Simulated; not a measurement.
# HfO2: a short molecular-dynamics run

A trajectory of HfO2, a randomly packed cell with 12 atoms that was not relaxed first: 60 steps of 0.5 fs under a Langevin thermostat at 1200 K.

All numbers below are computed with an electronic-structure code (DFT PBE, plane waves, PAW, scalar-relativistic, no spin polarisation).

### 1 The structure to begin with

The cell holds 12 atoms (Hf4O8): a = 6.076 Å, b = 5.279 Å, c = 4.962 Å, α = 88.40°, β = 94.53°, γ = 95.13°.

Coordinates:

```xyz
12
Lattice="5.7846 -0.8845 -1.6335 -0.1048 5.0961 -1.3749 1.1103 1.4144 4.6244" Properties=species:S:1:pos:R:3 pbc="T T T"
O     1.0483    2.4296    2.3480
O     5.2314    3.6035    0.5290
O     5.1713    1.8821    0.4437
O     2.5351    3.9682    1.4729
Hf    4.6758    1.3360   -1.8591
Hf    1.2497    5.9839    2.8120
Hf    3.2482    1.3530    1.8032
Hf    1.9441    2.3068   -0.7944
O     6.0717    2.9596   -0.8113
O     4.6515    4.9037    1.4944
O     1.5629    4.7011    0.1389
O     3.3419    0.0359   -0.2359
```

### 2 Molecular dynamics

input.yaml reads:

```yaml
crystal:
  lattice:
    - [5.784615, -0.884507, -1.633469]
    - [-0.104776, 5.09607, -1.374893]
    - [1.110325, 1.414373, 4.624429]
  atoms:
    - { symbol: O, position: [0.066961, 0.314904, 0.625017] }
    - { symbol: O, position: [0.801584, 0.679808, 0.599648] }
    - { symbol: O, position: [0.806362, 0.372837, 0.491616] }
    - { symbol: O, position: [0.329072, 0.66063, 0.631152] }
    - { symbol: Hf, position: [0.814594, 0.402091, 0.005261] }
    - { symbol: Hf, position: [0.058979, 0.93292, 0.906276] }
    - { symbol: Hf, position: [0.449335, 0.176637, 0.601171] }
    - { symbol: Hf, position: [0.327925, 0.485085, 0.088274] }
    - { symbol: O, position: [0.99079, 0.650612, 0.367962] }
    - { symbol: O, position: [0.663872, 0.852369, 0.811068] }
    - { symbol: O, position: [0.216262, 0.859564, 0.361986] }
    - { symbol: O, position: [0.548097, 0.057823, 0.159792] }
kpoints:
  mp_grid: { grid: [3, 3, 3] }
magnetization:
  spin_polarized: false
scf:
  occupations: { method: fermi_dirac, width: 0.1 }
hamiltonian:
  pseudopotentials: { kind: paw }
  xc: pbe
basis:
  ecutwfc: 420
md:
  timestep: 0.5
  n_steps: 60
  ensemble: nvt_langevin
  temperature: 1200.0
  initial_velocities: maxwell_boltzmann
  seed: 589212
```

Run with:

```console
$ dft run input.yaml --threads 2 --pin off --max-ram 2560MiB --backend cpu --events-out ev --progress --plain --runs-dir out
```

Output:

```text
Warning: md: disabling space-group detection — thermal motion breaks the input geometry's symmetry, so no spatial operation reduces the k-mesh or symmetrises the density; time reversal is kept, so that k and −k are solved as one point where they differ and the mesh holds both, and exact exchange and, on two spinor components, a DFT+U term hold to it where the run has them: on two components no moment then forms, and a state that bears one, which a typed moment (crystal.atoms[].spin; refused beside efield: under a hybrid functional) reaches, can lie lower, under hf by electronvolts; crystal.symmetry.detect: false (a key that needs symmetry detection or time reversal refuses this as the deck is read) with time_reversal: false beside it drops time reversal too
Warning: RAYON_NUM_THREADS=2 ignored (pool sized by the plan → 2); use --threads N
Engine: dft, aarch64-unknown-linux-gnu
Pseudopotentials: kind: paw
Pseudopotential: O, paw, valence charge 6, recommended cutoff 420 eV (normal), O.paw
Pseudopotential: Hf, paw, valence charge 26, recommended cutoff 420 eV (normal), Hf.paw
Functional definition: PBE
  parameter kappa = 0.804
  parameter beta = 0.06672455060314922
  exchange = pbe_x(kappa = kappa, mu = beta*pi^2/3)
  correlation = pbe_c(beta = beta)
Crystal: 12 atoms, lattice volume = 157.978 Å³
Basis set: ecut = 420 eV, 3095 PW (Γ), exchange–correlation on 90×72×72 points (8 copies of the dense FFT grid, shifted against one another)
Bands: 92, of which v1, the nominal top of the filled ones, is band 76 counted from 1 (75 counted from 0)
Symmetry: 1 space group operations
k-points: 14 of 27 (time reversal used)
Non-local potential: O, projectors of the file, l = 0: 2, l = 1: 2, l = 2: 1
Non-local potential: Hf, projectors of the file, l = 0: 3, l = 1: 2, l = 2: 2, l = 3: 3
PAW form: soft (Blöchl's): semilocal exchange-correlation on the pseudo side does not see the compensation charge
PAW one-centre angular grid: O, 110 points (default); XC on 64 Gauss nodes
PAW one-centre angular grid: Hf, 590 points (default); XC on 64 Gauss nodes
Initial density: superposition of atomic densities (neutral atoms: chi_scale 0, normalization atom), corrected by the library's trained network
Initial wavefunctions: pseudopotential atomic-orbital guess
Functional: x = pbe(κ = 0.804, μ = 0.2195149727645171), c = pbe(β = 0.06672455060314922)
SCF iter   1: F=—  HF=-67407.237302 eV  |F-HF|=—  |Δ(HF+E_count)|=         —  Δρ=1.19e-2  dr2=2.13e-1  ethr=1.77e-3  ⟨swp⟩=5.0  Hψ=3949  notcnv=0  defer=2
preconditioner: auto → LDOS  [metal: Δε(μ)=0.016 eV  Ē_g=15.770 eV  σ=0.100 eV  W_gap=0.04  n_scr=50 (ndim 8)  ℏωp=35.5 eV  f_vac=0.048  D(μ)=6.89/eV (n_scr^D=60)  β→1.0]
SCF iter   2: F=—  HF=-67407.220191 eV  |F-HF|=—  |Δ(HF+E_count)|=   1.71e-2  Δρ=5.07e-3  dr2=3.64e-2  ethr=1.40e-4  ⟨swp⟩=2.0  Hψ=2025  notcnv=0  defer=17
SCF iter   3: F=—  HF=-67407.215614 eV  |F-HF|=—  |Δ(HF+E_count)|=   4.58e-3  Δρ=1.69e-3  dr2=5.43e-3  ethr=2.39e-5  ⟨swp⟩=2.0  Hψ=2469  notcnv=0  defer=17
SCF iter   4: F=—  HF=-67407.214818 eV  |F-HF|=—  |Δ(HF+E_count)|=   7.96e-4  Δρ=5.23e-4  dr2=4.18e-4  ethr=3.57e-6  ⟨swp⟩=2.0  Hψ=2282  notcnv=0  defer=17
SCF iter   5: F=—  HF=-67407.214785 eV  |F-HF|=—  |Δ(HF+E_count)|=   3.29e-5  Δρ=1.48e-4  dr2=3.22e-5  ethr=2.75e-7  ⟨swp⟩=2.0  Hψ=2014  notcnv=0  defer=17
SCF iter   6: F=—  HF=-67407.214696 eV  |F-HF|=—  |Δ(HF+E_count)|=   8.91e-5  Δρ=6.60e-5  dr2=6.30e-6  ethr=2.12e-8  ⟨swp⟩=2.0  Hψ=2342  notcnv=0  defer=17
SCF iter   7: F=—  HF=-67407.214699 eV  |F-HF|=—  |Δ(HF+E_count)|=   2.74e-6  Δρ=2.64e-5  dr2=9.45e-7  ethr=4.14e-9  ⟨swp⟩=2.0  Hψ=2345  notcnv=0  defer=16
SCF iter   8: F=—  HF=-67407.214699 eV  |F-HF|=—  |Δ(HF+E_count)|=   8.24e-8  Δρ=8.85e-6  dr2=1.09e-7  ethr=6.22e-10  ⟨swp⟩=2.0  Hψ=1585  notcnv=0  defer=16
SCF iter   9: F=-67407.214699 eV  HF=-67407.214699 eV  |F-HF|=6.64e-9  |Δ(HF+E_count)|=  1.46e-10  Δρ=2.87e-6  dr2=1.14e-8  ethr=7.89e-12  ⟨swp⟩=2.9  Hψ=5295  notcnv=0
SCF 1 converged in 9 iterations: F = -67407.214699 eV  dr2 = 1.14e-8
md step     0: t =     0.00 fs  T =  1100.0 K  F+E_penalty+E_count = -67407.21469876 eV  E_kin = 1.706232 eV  (9 SCF iters)
Initial density: handed on by an earlier stage of this run
Initial wavefunctions: those handed on with the density
iter 1 solved again at ethr=5.97e-6 eV; its pass at ethr=3.10e-3 eV (dr2=9.08e-3 eV) is discarded
SCF iter   1: F=—  HF=-67407.286046 eV  |F-HF|=—  |Δ(HF+E_count)|=         —  Δρ=2.69e-3  dr2=1.11e-2  ethr=5.97e-6  ⟨swp⟩=2.0  Hψ=4964  notcnv=0
preconditioner: auto → LDOS  [metal: Δε(μ)=0.003 eV  Ē_g=15.775 eV  σ=0.100 eV  W_gap=0.01  n_scr=50 (ndim 8)  ℏωp=35.5 eV  f_vac=0.049  D(μ)=7.01/eV (n_scr^D=64)  β→1.0]
SCF iter   2: F=—  HF=-67407.284980 eV  |F-HF|=—  |Δ(HF+E_count)|=   1.07e-3  Δρ=1.26e-3  dr2=1.91e-3  ethr=5.97e-6  ⟨swp⟩=2.1  Hψ=2078  notcnv=0
SCF iter   3: F=—  HF=-67407.284620 eV  |F-HF|=—  |Δ(HF+E_count)|=   3.60e-4  Δρ=3.45e-4  dr2=2.23e-4  ethr=1.26e-6  ⟨swp⟩=2.0  Hψ=2137  notcnv=0
SCF iter   4: F=—  HF=-67407.284595 eV  |F-HF|=—  |Δ(HF+E_count)|=   2.56e-5  Δρ=8.90e-5  dr2=1.56e-5  ethr=1.47e-7  ⟨swp⟩=2.0  Hψ=2191  notcnv=0
SCF iter   5: F=—  HF=-67407.284513 eV  |F-HF|=—  |Δ(HF+E_count)|=   8.13e-5  Δρ=2.82e-5  dr2=1.59e-6  ethr=1.03e-8  ⟨swp⟩=2.0  Hψ=1920  notcnv=0
SCF iter   6: F=—  HF=-67407.284507 eV  |F-HF|=—  |Δ(HF+E_count)|=   6.03e-6  Δρ=9.19e-6  dr2=1.54e-7  ethr=1.05e-9  ⟨swp⟩=2.9  Hψ=2372  notcnv=0
SCF iter   7: F=—  HF=-67407.284507 eV  |F-HF|=—  |Δ(HF+E_count)|=   8.13e-9  Δρ=3.25e-6  dr2=1.71e-8  ethr=1.01e-10  ⟨swp⟩=2.0  Hψ=2271  notcnv=0
SCF iter   8: F=-67407.284507 eV  HF=-67407.284507 eV  |F-HF|=2.24e-9  |Δ(HF+E_count)|=   1.00e-9  Δρ=1.32e-6  dr2=2.76e-9  ethr=7.89e-12  ⟨swp⟩=4.1  Hψ=4346  notcnv=0
SCF 2 converged in 8 iterations: F = -67407.284507 eV  dr2 = 2.76e-9
md step     1: t =     0.50 fs  T =  1160.0 K  F+E_penalty+E_count = -67407.28450713 eV  E_kin = 1.799223 eV  (8 SCF iters)
iter 1 solved again at ethr=8.92e-6 eV; its pass at ethr=3.10e-3 eV (dr2=1.36e-2 eV) is discarded
SCF iter   1: F=—  HF=-67407.392747 eV  |F-HF|=—  |Δ(HF+E_count)|=         —  Δρ=3.08e-3  dr2=1.65e-2  ethr=8.92e-6  ⟨swp⟩=1.6  Hψ=4728  notcnv=0
preconditioner: auto → LDOS  [metal: Δε(μ)=0.011 eV  Ē_g=15.779 eV  σ=0.100 eV  W_gap=0.03  n_scr=50 (ndim 8)  ℏωp=35.5 eV  f_vac=0.049  D(μ)=7.03/eV (n_scr^D=64)  β→1.0]
SCF iter   2: F=—  HF=-67407.391298 eV  |F-HF|=—  |Δ(HF+E_count)|=   1.45e-3  Δρ=1.55e-3  dr2=3.02e-3  ethr=8.92e-6  ⟨swp⟩=2.0  Hψ=2035  notcnv=0
SCF iter   3: F=—  HF=-67407.390810 eV  |F-HF|=—  |Δ(HF+E_count)|=   4.88e-4  Δρ=4.35e-4  dr2=3.56e-4  ethr=1.99e-6  ⟨swp⟩=2.0  Hψ=2106  notcnv=0
SCF iter   4: F=—  HF=-67407.390766 eV  |F-HF|=—  |Δ(HF+E_count)|=   4.39e-5  Δρ=1.01e-4  dr2=2.18e-5  ethr=2.34e-7  ⟨swp⟩=2.1  Hψ=1573  notcnv=0
SCF iter   5: F=—  HF=-67407.390683 eV  |F-HF|=—  |Δ(HF+E_count)|=   8.33e-5  Δρ=3.08e-5  dr2=1.93e-6  ethr=1.43e-8  ⟨swp⟩=2.2  Hψ=1756  notcnv=0
SCF iter   6: F=—  HF=-67407.390683 eV  |F-HF|=—  |Δ(HF+E_count)|=   5.90e-7  Δρ=9.77e-6  dr2=1.80e-7  ethr=1.27e-9  ⟨swp⟩=2.2  Hψ=2192  notcnv=0
SCF iter   7: F=—  HF=-67407.390683 eV  |F-HF|=—  |Δ(HF+E_count)|=   1.03e-8  Δρ=3.64e-6  dr2=2.34e-8  ethr=1.19e-10  ⟨swp⟩=2.0  Hψ=2320  notcnv=0
SCF iter   8: F=-67407.390683 eV  HF=-67407.390683 eV  |F-HF|=2.21e-9  |Δ(HF+E_count)|=   1.70e-9  Δρ=1.39e-6  dr2=3.07e-9  ethr=7.89e-12  ⟨swp⟩=4.0  Hψ=4487  notcnv=0
```

### 3 The output, continued

The log, continued:

```text
SCF 3 converged in 8 iterations: F = -67407.390683 eV  dr2 = 3.07e-9
md step     2: t =     1.00 fs  T =  1312.7 K  F+E_penalty+E_count = -67407.39068316 eV  E_kin = 2.036085 eV  (8 SCF iters)
[... from here on, the SCF cycles and remarks between the steps are left out ...]
md step     3: t =     1.50 fs  T =  1423.5 K  F+E_penalty+E_count = -67407.53983916 eV  E_kin = 2.208063 eV  (8 SCF iters)
md step     4: t =     2.00 fs  T =  1489.9 K  F+E_penalty+E_count = -67407.73285147 eV  E_kin = 2.310955 eV  (8 SCF iters)
md step     5: t =     2.50 fs  T =  1716.0 K  F+E_penalty+E_count = -67407.97084460 eV  E_kin = 2.661784 eV  (5 SCF iters)
md step     6: t =     3.00 fs  T =  1870.7 K  F+E_penalty+E_count = -67408.25283468 eV  E_kin = 2.901745 eV  (5 SCF iters)
md step     7: t =     3.50 fs  T =  2152.8 K  F+E_penalty+E_count = -67408.57304968 eV  E_kin = 3.339320 eV  (5 SCF iters)
md step     8: t =     4.00 fs  T =  2356.5 K  F+E_penalty+E_count = -67408.93000149 eV  E_kin = 3.655160 eV  (6 SCF iters)
md step     9: t =     4.50 fs  T =  2527.9 K  F+E_penalty+E_count = -67409.32048235 eV  E_kin = 3.921038 eV  (5 SCF iters)
md step    10: t =     5.00 fs  T =  2679.6 K  F+E_penalty+E_count = -67409.73667306 eV  E_kin = 4.156341 eV  (9 SCF iters)
md step    11: t =     5.50 fs  T =  2922.3 K  F+E_penalty+E_count = -67410.17651351 eV  E_kin = 4.532775 eV  (5 SCF iters)
md step    12: t =     6.00 fs  T =  3186.6 K  F+E_penalty+E_count = -67410.64193257 eV  E_kin = 4.942863 eV  (5 SCF iters)
md step    13: t =     6.50 fs  T =  3475.5 K  F+E_penalty+E_count = -67411.12824270 eV  E_kin = 5.390866 eV  (5 SCF iters)
md step    14: t =     7.00 fs  T =  3695.8 K  F+E_penalty+E_count = -67411.62718718 eV  E_kin = 5.732705 eV  (5 SCF iters)
md step    15: t =     7.50 fs  T =  3997.2 K  F+E_penalty+E_count = -67412.13680462 eV  E_kin = 6.200141 eV  (5 SCF iters)
md step    16: t =     8.00 fs  T =  4361.0 K  F+E_penalty+E_count = -67412.65951445 eV  E_kin = 6.764401 eV  (6 SCF iters)
md step    17: t =     8.50 fs  T =  4683.6 K  F+E_penalty+E_count = -67413.19171674 eV  E_kin = 7.264847 eV  (5 SCF iters)
md step    18: t =     9.00 fs  T =  4868.0 K  F+E_penalty+E_count = -67413.72697940 eV  E_kin = 7.550871 eV  (5 SCF iters)
md step    19: t =     9.50 fs  T =  5087.8 K  F+E_penalty+E_count = -67414.25932099 eV  E_kin = 7.891766 eV  (5 SCF iters)
md step    20: t =    10.00 fs  T =  5302.0 K  F+E_penalty+E_count = -67414.78567011 eV  E_kin = 8.224020 eV  (9 SCF iters)
md step    21: t =    10.50 fs  T =  5584.9 K  F+E_penalty+E_count = -67415.30733491 eV  E_kin = 8.662804 eV  (5 SCF iters)
md step    22: t =    11.00 fs  T =  5824.5 K  F+E_penalty+E_count = -67415.82204451 eV  E_kin = 9.034536 eV  (5 SCF iters)
md step    23: t =    11.50 fs  T =  5995.3 K  F+E_penalty+E_count = -67416.32270446 eV  E_kin = 9.299425 eV  (5 SCF iters)
md step    24: t =    12.00 fs  T =  6272.1 K  F+E_penalty+E_count = -67416.80407920 eV  E_kin = 9.728751 eV  (6 SCF iters)
md step    25: t =    12.50 fs  T =  6529.8 K  F+E_penalty+E_count = -67417.26401284 eV  E_kin = 10.128520 eV  (5 SCF iters)
md step    26: t =    13.00 fs  T =  6708.8 K  F+E_penalty+E_count = -67417.70153393 eV  E_kin = 10.406187 eV  (5 SCF iters)
md step    27: t =    13.50 fs  T =  7067.8 K  F+E_penalty+E_count = -67418.11903072 eV  E_kin = 10.963019 eV  (5 SCF iters)
md step    28: t =    14.00 fs  T =  7404.0 K  F+E_penalty+E_count = -67418.51494851 eV  E_kin = 11.484493 eV  (6 SCF iters)
md step    29: t =    14.50 fs  T =  7750.2 K  F+E_penalty+E_count = -67418.88334631 eV  E_kin = 12.021529 eV  (5 SCF iters)
md step    30: t =    15.00 fs  T =  7723.5 K  F+E_penalty+E_count = -67419.21661243 eV  E_kin = 11.980015 eV  (9 SCF iters)
md step    31: t =    15.50 fs  T =  7709.7 K  F+E_penalty+E_count = -67419.50940156 eV  E_kin = 11.958631 eV  (5 SCF iters)
md step    32: t =    16.00 fs  T =  7925.5 K  F+E_penalty+E_count = -67419.76134160 eV  E_kin = 12.293345 eV  (7 SCF iters)
md step    33: t =    16.50 fs  T =  7925.5 K  F+E_penalty+E_count = -67419.97390844 eV  E_kin = 12.293384 eV  (5 SCF iters)
md step    34: t =    17.00 fs  T =  7920.8 K  F+E_penalty+E_count = -67420.14689383 eV  E_kin = 12.286045 eV  (5 SCF iters)
md step    35: t =    17.50 fs  T =  7916.0 K  F+E_penalty+E_count = -67420.27685183 eV  E_kin = 12.278691 eV  (6 SCF iters)
md step    36: t =    18.00 fs  T =  7832.6 K  F+E_penalty+E_count = -67420.36284003 eV  E_kin = 12.149229 eV  (6 SCF iters)
md step    37: t =    18.50 fs  T =  7874.7 K  F+E_penalty+E_count = -67420.40725263 eV  E_kin = 12.214571 eV  (5 SCF iters)
md step    38: t =    19.00 fs  T =  8029.9 K  F+E_penalty+E_count = -67420.41547470 eV  E_kin = 12.455411 eV  (5 SCF iters)
md step    39: t =    19.50 fs  T =  7971.5 K  F+E_penalty+E_count = -67420.39307275 eV  E_kin = 12.364729 eV  (5 SCF iters)
md step    40: t =    20.00 fs  T =  7881.8 K  F+E_penalty+E_count = -67420.33500435 eV  E_kin = 12.225646 eV  (10 SCF iters)
md step    41: t =    20.50 fs  T =  7668.2 K  F+E_penalty+E_count = -67420.24255074 eV  E_kin = 11.894295 eV  (5 SCF iters)
md step    42: t =    21.00 fs  T =  7371.0 K  F+E_penalty+E_count = -67420.13090452 eV  E_kin = 11.433311 eV  (5 SCF iters)
md step    43: t =    21.50 fs  T =  7280.1 K  F+E_penalty+E_count = -67420.01674259 eV  E_kin = 11.292250 eV  (5 SCF iters)
md step    44: t =    22.00 fs  T =  7053.7 K  F+E_penalty+E_count = -67419.90872304 eV  E_kin = 10.941168 eV  (5 SCF iters)
md step    45: t =    22.50 fs  T =  7062.7 K  F+E_penalty+E_count = -67419.81284065 eV  E_kin = 10.955021 eV  (5 SCF iters)
md step    46: t =    23.00 fs  T =  6918.4 K  F+E_penalty+E_count = -67419.73898571 eV  E_kin = 10.731303 eV  (5 SCF iters)
md step    47: t =    23.50 fs  T =  6666.1 K  F+E_penalty+E_count = -67419.68133969 eV  E_kin = 10.339901 eV  (5 SCF iters)
md step    48: t =    24.00 fs  T =  6522.8 K  F+E_penalty+E_count = -67419.62278753 eV  E_kin = 10.117685 eV  (5 SCF iters)
md step    49: t =    24.50 fs  T =  6418.4 K  F+E_penalty+E_count = -67419.57488335 eV  E_kin = 9.955669 eV  (5 SCF iters)
md step    50: t =    25.00 fs  T =  6420.0 K  F+E_penalty+E_count = -67419.55673713 eV  E_kin = 9.958241 eV  (8 SCF iters)
md step    51: t =    25.50 fs  T =  6331.4 K  F+E_penalty+E_count = -67419.56681142 eV  E_kin = 9.820750 eV  (6 SCF iters)
md step    52: t =    26.00 fs  T =  6339.3 K  F+E_penalty+E_count = -67419.60050816 eV  E_kin = 9.833059 eV  (5 SCF iters)
md step    53: t =    26.50 fs  T =  6377.7 K  F+E_penalty+E_count = -67419.65116838 eV  E_kin = 9.892545 eV  (5 SCF iters)
md step    54: t =    27.00 fs  T =  6317.0 K  F+E_penalty+E_count = -67419.72401379 eV  E_kin = 9.798395 eV  (6 SCF iters)
md step    55: t =    27.50 fs  T =  6297.1 K  F+E_penalty+E_count = -67419.82991715 eV  E_kin = 9.767496 eV  (6 SCF iters)
md step    56: t =    28.00 fs  T =  6414.0 K  F+E_penalty+E_count = -67419.97509565 eV  E_kin = 9.948839 eV  (6 SCF iters)
md step    57: t =    28.50 fs  T =  6525.0 K  F+E_penalty+E_count = -67420.16462620 eV  E_kin = 10.121112 eV  (6 SCF iters)
md step    58: t =    29.00 fs  T =  6503.8 K  F+E_penalty+E_count = -67420.41409998 eV  E_kin = 10.088211 eV  (6 SCF iters)
md step    59: t =    29.50 fs  T =  6682.4 K  F+E_penalty+E_count = -67420.72639476 eV  E_kin = 10.365154 eV  (6 SCF iters)
iter 1 solved again at ethr=2.49e-4 eV; its pass at ethr=3.10e-3 eV (dr2=3.79e-1 eV) is discarded
SCF iter   1: F=—  HF=-67421.135608 eV  |F-HF|=—  |Δ(HF+E_count)|=         —  Δρ=1.45e-2  dr2=3.91e-1  ethr=2.49e-4  ⟨swp⟩=2.0  Hψ=4536  notcnv=0
preconditioner: auto → LDOS  [metal: Δε(μ)=0.030 eV  Ē_g=17.063 eV  σ=0.100 eV  W_gap=0.08  n_scr=50 (ndim 8)  ℏωp=35.5 eV  f_vac=0.170  D(μ)=3.57/eV (n_scr^D=20)  β→1.0]
SCF iter   2: F=—  HF=-67421.092406 eV  |F-HF|=—  |Δ(HF+E_count)|=   4.32e-2  Δρ=4.94e-3  dr2=3.37e-2  ethr=2.49e-4  ⟨swp⟩=2.1  Hψ=1595  notcnv=0
SCF iter   3: F=—  HF=-67421.099590 eV  |F-HF|=—  |Δ(HF+E_count)|=   7.18e-3  Δρ=3.40e-3  dr2=2.28e-2  ethr=2.22e-5  ⟨swp⟩=2.0  Hψ=2477  notcnv=0
SCF iter   4: F=—  HF=-67421.097377 eV  |F-HF|=—  |Δ(HF+E_count)|=   2.21e-3  Δρ=1.59e-3  dr2=4.89e-3  ethr=1.50e-5  ⟨swp⟩=2.0  Hψ=2145  notcnv=0
SCF iter   5: F=—  HF=-67421.096945 eV  |F-HF|=—  |Δ(HF+E_count)|=   4.32e-4  Δρ=4.72e-4  dr2=3.77e-4  ethr=3.22e-6  ⟨swp⟩=1.1  Hψ=1331  notcnv=0
SCF iter   6: F=—  HF=-67421.096900 eV  |F-HF|=—  |Δ(HF+E_count)|=   4.53e-5  Δρ=1.43e-4  dr2=2.90e-5  ethr=2.48e-7  ⟨swp⟩=2.1  Hψ=1975  notcnv=0
SCF iter   7: F=—  HF=-67421.096945 eV  |F-HF|=—  |Δ(HF+E_count)|=   4.57e-5  Δρ=8.60e-5  dr2=1.07e-5  ethr=1.91e-8  ⟨swp⟩=2.0  Hψ=1915  notcnv=0
SCF iter   8: F=—  HF=-67421.096946 eV  |F-HF|=—  |Δ(HF+E_count)|=   7.76e-7  Δρ=5.46e-5  dr2=3.81e-6  ethr=7.05e-9  ⟨swp⟩=2.0  Hψ=2013  notcnv=0
SCF iter   9: F=—  HF=-67421.096946 eV  |F-HF|=—  |Δ(HF+E_count)|=   1.94e-7  Δρ=3.12e-5  dr2=1.22e-6  ethr=2.51e-9  ⟨swp⟩=2.0  Hψ=2012  notcnv=0
SCF iter  10: F=—  HF=-67421.096946 eV  |F-HF|=—  |Δ(HF+E_count)|=   8.44e-8  Δρ=1.70e-5  dr2=3.96e-7  ethr=8.06e-10  ⟨swp⟩=2.0  Hψ=2012  notcnv=0
SCF iter  11: F=—  HF=-67421.096946 eV  |F-HF|=—  |Δ(HF+E_count)|=   4.13e-8  Δρ=7.34e-6  dr2=6.50e-8  ethr=2.60e-10  ⟨swp⟩=2.0  Hψ=1839  notcnv=0
SCF iter  12: F=-67421.096946 eV  HF=-67421.096946 eV  |F-HF|=7.80e-9  |Δ(HF+E_count)|=   1.95e-8  Δρ=2.34e-6  dr2=8.57e-9  ethr=7.89e-12  ⟨swp⟩=3.4  Hψ=5586  notcnv=0
SCF 61 converged in 12 iterations: F = -67421.096946 eV  dr2 = 8.57e-9
md step    60: t =    30.00 fs  T =  6996.6 K  F+E_penalty+E_count = -67421.09694577 eV  E_kin = 10.852638 eV  (12 SCF iters)
SCF converged after 12 iterations
Free energy (F): -67421.096946 eV
Harris-Foulkes:  -67421.096946 eV  (|F-HF|=7.80e-9)
Internal energy: -67420.961633 eV  (E = F + TS)
E sigma→0 (E₀):  -67421.029289 eV
Entropy (-TS):   -0.135313 eV (-11.276 meV/atom)
Fermi energy:    14.376495 eV
--- Per-component energies (eV) ---
  E_band       = -331.849421
  E_kinetic    = 3142.449644
  E_local      = -29655.751639  (includes V_loc(G=0)·N_el)
  E_nonlocal   = -4576.989044
  E_hartree    = 13601.403169
  E_xc         = -1800.203688
  E_vxc        = -1831.038290  (∫ρ·V_xc dr)
  E_paw        = -28986.159186  (= ΣΔE_a)
  E_vpaw       = 5386.655329  (= ΣTr[D̂ρ^β])
  E_aug_tail   = 0.019412  (compensation charges beyond the density's cutoff)
  E_ewald      = -19145.730301
  E_smearing   = -0.135313  (= −TS)
  E_closure    = -0.000000  (closes the sum)
  Σ components = -67421.096946   (vs F -67421.096946, Δ=0.00e0)
--- Forces (eV/Å), atoms counted from 1 ---
  atom   1  O      0.45308496     6.22642006    -5.85111146
  atom   2  O     -0.80827897    -8.92211754    -1.03414260
  atom   3  O      6.61162543     4.43998233    -1.94695009
  atom   4  O     -1.35943477     1.08698601    -5.22215401
  atom   5  Hf   -13.38500658    -8.05491095    -1.55268289
  atom   6  Hf    -2.21844716    -4.10714818     0.82125341
  atom   7  Hf    -1.20668523    -3.75288461     3.46662122
  atom   8  Hf     1.56306379    -0.74832315     4.70559883
  atom   9  O     10.48305979     5.31724406     4.41950908
  atom  10  O     -2.99695021     7.20181552    -0.07382956
  atom  11  O      4.51326178    -0.49867818     6.85989638
  atom  12  O     -1.64918154     1.81155105    -4.59201415
  max |Σ_I F_I| component: 1.11e-4 eV/Å
--- MD trajectory: 60 steps, t = 0.0 → 30.0 fs ---
  final state: T = 6996.6 K   F+E_penalty+E_count = -67421.09694577 eV   E_kin = 10.852638 eV
```

It took 8.5 min on 2 threads of an Arm CPU, shared host; peak memory 0.64 GiB.

(Continued in part 2 of 2.)
